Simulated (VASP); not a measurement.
# SiS: convergence, excited state by fixed occupations

SiS, molecule in box, 2 atoms in the cell. PBE, excited states by fixed occupations; PAW potentials Si, S (PBE set). VASP 6.6.1.

Wanted: vertical excitation within 0.03 eV; triplet within 0.03 eV.

Electron moved: highest filled to lowest empty level.

POSCAR:
```
SiS
1.0
    8.0000000000      0.0000000000      0.0000000000
    0.0000000000      8.3000000000      0.0000000000
    0.0000000000      0.0000000000     10.5290000000
Si S
1 1
Direct
    0.5000000000      0.5000000000      0.4083834100
    0.5000000000      0.5000000000      0.5916165900
```

The series start from Algorithm at fixed occupations: Damped, LDIAG false; Cutoff (eV): 430; SCF threshold (eV): 1e-5; Vacuum (Å): 8. Each series keeps the choices made before it, and each single choice may use up half of a tolerance. Times cover all steps of a run.

## Algorithm at fixed occupations

| Algorithm at fixed occupations | Vertical excitation (eV) | Triplet (eV) | Time (s) |
|---|---|---|---|
| Damped, LDIAG false | 3.605 | 3.206 | 28 |
| All, LDIAG false | 3.605 | 3.206 | 30 |
| VeryFast, LDIAG false | 3.605 | 3.206 | 34 |
| Normal | 3.605 | 3.206 | 31 |

Chosen: Damped, LDIAG false; no other choice that stays within half of the tolerance saves 30 % of the time.

## Cutoff (eV)

| Cutoff (eV) | Vertical excitation (eV) | Triplet (eV) | Time (s) |
|---|---|---|---|
| 300 | 3.606 | 3.207 | 17 |
| 360 | 3.605 | 3.206 | 24 |
| 430 | 3.605 | 3.206 | 28 |
| 520 | 3.605 | 3.206 | 43 |
| 650 (reference) | 3.605 | 3.206 | 54 |

Chosen: 300, the loosest value from which every tighter one stays within half of the tolerance.

## SCF threshold (eV)

| SCF threshold (eV) | Vertical excitation (eV) | Triplet (eV) | Time (s) |
|---|---|---|---|
| 0.0001 | 3.606 | 3.207 | 15 |
| 1e-5 | 3.606 | 3.207 | 17 |
| 1e-6 (reference) | 3.606 | 3.207 | 20 |

Chosen: 0.0001.

## Vacuum (Å)

| Vacuum (Å) | Vertical excitation (eV) | Triplet (eV) | Time (s) |
|---|---|---|---|
| 6 | 3.709 | 3.309 | 7.7 |
| 8 | 3.606 | 3.207 | 15 |
| 10 | 3.595 | 3.197 | 25 |
| 12 (reference) | 3.594 | 3.196 | 43 |

Chosen: 8.

## All choices together

| Input | Vertical excitation (eV) | Triplet (eV) | Time (s) |
|---|---|---|---|
| fixed occupations from random orbitals, ALGO = Normal, at the starting cutoff and vacuum (naive) | 3.605 | 3.206 | 34 |
| chosen settings | 3.606 | 3.207 | 15 |
| reference settings throughout | 3.593 | 3.195 | 250 |

The tolerance is met.

## The input

INCAR.step1:
```
SYSTEM = SiS
ALGO = Normal
EDIFF = 1E-4
ENCUT = 300
GGA = PE
ISMEAR = 0
ISPIN = 2
ISYM = 0
LASPH = .True.
LCHARG = .False.
LMAXMIX = 4
LORBIT = 11
LREAL = .False.
LWAVE = .True.
MAGMOM = 2*0
NBANDS = 13
NELM = 200
NUPDOWN = 0
PREC = Accurate
SIGMA = 0.01
```

INCAR.step2:
```
SYSTEM = SiS
ALGO = Damped
EDIFF = 1E-4
ENCUT = 300
FERDO = 4*1 1*0 1*1 10*0
FERWE = 5*1 11*0
GGA = PE
ISMEAR = -2
ISPIN = 2
ISTART = 1
ISYM = 0
LASPH = .True.
LCHARG = .False.
LDIAG = .False.
LMAXMIX = 4
LORBIT = 11
LREAL = .False.
LWAVE = .False.
MAGMOM = 2*0
NBANDS = 16
NELM = 300
PREC = Accurate
SIGMA = 0.01
TIME = 0.4
```

INCAR.step3, as INCAR.step2 but for:
```
- FERDO = 4*1 1*0 1*1 10*0
- FERWE = 5*1 11*0
+ FERDO = 4*1 12*0
+ FERWE = 6*1 10*0
```

KPOINTS:
```
k-points
0
Gamma
  1 1 1
```

Commands (each step's output is kept before the next begins):
```
cat potpaw_PBE.64/Si/POTCAR potpaw_PBE.64/S/POTCAR > POTCAR
cp INCAR.step1 INCAR
mpirun -np 4 vasp_gam > vasp.out
cp WAVECAR WAVECAR.0
cp INCAR.step2 INCAR
mpirun -np 4 vasp_gam > vasp.out
cp WAVECAR.0 WAVECAR
cp INCAR.step3 INCAR
mpirun -np 4 vasp_gam > vasp.out
```

The naive input happens to agree within the tolerance here, in 34 s.

Limits: The excited determinant mixes singlet and triplet.

The chosen input took VASP 6.6.1 15 s on 4 cores (Intel Xeon 6975P-C (Granite Rapids)), a shared host.
